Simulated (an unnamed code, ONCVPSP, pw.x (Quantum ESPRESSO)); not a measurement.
# From atom to crystal: ONCV potential for B (Z = 5)

* Element: B (Z = 5)
* Generator: ONCVPSP 4.0.1.1 (patched build)
* Type: optimised norm-conserving Vanderbilt (ONCV)
* Functional: PBEsol
* Relativity: scalar-relativistic
* Frozen core: [He]
* Valence charge: 3
* Reference configuration: 2s1.5 2p1.5
* Partial waves: 2s: rc 1.35 bohr, ncon 3, nbas 6, qcut 5.5 1/bohr, 2 projectors, debl 0.6 Ha; 2p: rc 2.40 bohr, ncon 3, nbas 7, qcut 7 1/bohr, 2 projectors, debl 2.5 Ha
* Local potential: polynomial inside 1.00 bohr (lpopt 1, dvloc0 0 Ha)
* Core correction: none

Atomic tests: cutoffs needed: 11 Ha and 15 Ha (the cutoffs (Ha) at which the residual kinetic energy of the hardest occupied pseudo-wave falls to 1 and 0.1 mHa per electron); ghost test: no bound ghost flagged; no localised positive-energy state flagged; largest excitation error: +142 meV (all-electron minus pseudo) for 2s1 2p0, out of 4 test configurations.

Crystal test: diamond B in pw.x 7.5, no spin, 11³ k-points, Fermi–Dirac smearing 0.01 Ry, cutoffs 40/160 Ry. The reference is all-electron LAPW (unnamed code) with the same functional, mesh and smearing; V0 and B0 come from Birch–Murnaghan fits to the pressures at five volumes. Errors are pseudo minus all-electron; Δ is the rms difference of the E(V) curves that follow from these fits, minima aligned, over ±6 % about the mean V0. Mesh and smearing are coarse, so the numbers serve the comparison and aren't converged zero-temperature values; the lattice is a test structure that the element need not adopt.

```
V (Å³/atom)  P all-electron (GPa)  P pseudo (GPa)
      7.786                 10.30            6.31
      7.991                  4.90            1.31
      8.196                  0.07           -3.16
      8.401                 -4.24           -7.15
      8.606                 -8.09          -10.72
```

All-electron: a0 = 4.033 Å (V0 = 8.20 Å³/atom), B0 = 182.1 GPa.

Pseudopotential: mean pressure error (GPa): -3.27; a0 (Å): 4.008; a0 error (%): -0.62; B0 error (%): -1.2; Δ (meV/atom): 6.0. The largest radius (2.40 bohr) exceeds half the bond length (1.65 bohr), so the spheres overlap, which is one possible source of error among others. This is a poor potential for the solid.

Problem. At the middle volume, how do free energy and pressure move when the wave cutoff is lowered (ecutrho kept at four times it)?

Solution.

| cutoff (Ry) | shift of F (meV/atom) | shift of P (GPa) |
| --- | --- | --- |
| 18 | +240.0 | -14.15 |
| 24 | +39.8 | -4.14 |
| 32 | +1.5 | -0.31 |

Input at the middle volume:

```
&control
  calculation='scf', prefix='x', pseudo_dir='./', outdir='./tmp', tstress=.true., disk_io='none'
/
&system
  ibrav=0, nat=2, ntyp=1, ecutwfc=40, ecutrho=160, nbnd=10,
  occupations='smearing', smearing='fd', degauss=0.01
/
&electrons
  conv_thr=1e-09, mixing_beta=0.4, electron_maxstep=70
/
ATOMIC_SPECIES
B 1.0 B.UPF
CELL_PARAMETERS angstrom
  0.00000000 2.01620173 2.01620173
  2.01620173 0.00000000 2.01620173
  2.01620173 2.01620173 0.00000000
ATOMIC_POSITIONS crystal
B 0.0000 0.0000 0.0000
B 0.2500 0.2500 0.2500
K_POINTS automatic
11 11 11 0 0 0
```

```bash
pw.x < B.scf.in > B.scf.out
```

Lines of the output:

```
Message from routine setup:
     using ibrav=0 with symmetry is DISCOURAGED, use correct ibrav instead
     lattice parameter (alat)  =       5.3883  a.u.
     unit-cell volume          =     110.6187 (a.u.)^3
     number of electrons       =         6.00
     number of Kohn-Sham states=           10
     kinetic-energy cutoff     =      40.0000  Ry
     charge density cutoff     =     160.0000  Ry
     scf convergence threshold =      1.0E-09
     Exchange-correlation= PBESOL
     number of k points=    56  Fermi-Dirac smearing, width (Ry)=  0.0100
     iteration #  1     ecut=    40.00 Ry     beta= 0.40
     total energy              =     -11.19006812 Ry
     estimated scf accuracy    <       0.04406640 Ry
     iteration #  2     ecut=    40.00 Ry     beta= 0.40
     total energy              =     -11.18649241 Ry
     estimated scf accuracy    <       0.01165052 Ry
     iteration #  3     ecut=    40.00 Ry     beta= 0.40
     total energy              =     -11.18736183 Ry
     estimated scf accuracy    <       0.00006565 Ry
     iteration #  4     ecut=    40.00 Ry     beta= 0.40
     total energy              =     -11.18737262 Ry
     estimated scf accuracy    <       0.00000068 Ry
     iteration #  5     ecut=    40.00 Ry     beta= 0.40
     total energy              =     -11.18737274 Ry
     estimated scf accuracy    <       0.00000002 Ry
     iteration #  6     ecut=    40.00 Ry     beta= 0.40
     total energy              =     -11.18737274 Ry
     estimated scf accuracy    <       0.00000002 Ry
     iteration #  7     ecut=    40.00 Ry     beta= 0.40
     the Fermi energy is     6.5676 ev
!    total energy              =     -11.18737274 Ry
     estimated scf accuracy    <          4.0E-12 Ry
     smearing contrib. (-TS)   =      -0.00435809 Ry
     The total energy is F=E-TS. E is the sum of the following terms:
     one-electron contribution =       5.15041230 Ry
     hartree contribution      =       0.57448072 Ry
     xc contribution           =      -4.18341855 Ry
     ewald contribution        =     -12.72448911 Ry
     convergence has been achieved in   7 iterations
          total   stress  (Ry/bohr**3)                   (kbar)     P=      -31.60
     Message from routine punch:
     Nothing written, as per user request (disk_io='none')
```

The run at the middle volume (56 k-points, 7 iterations) took about 4.4 s on one core of a shared host (Intel(R) Xeon(R) Platinum 8259CL CPU @ 2.50GHz, 96 threads, 755 GiB, load 24).
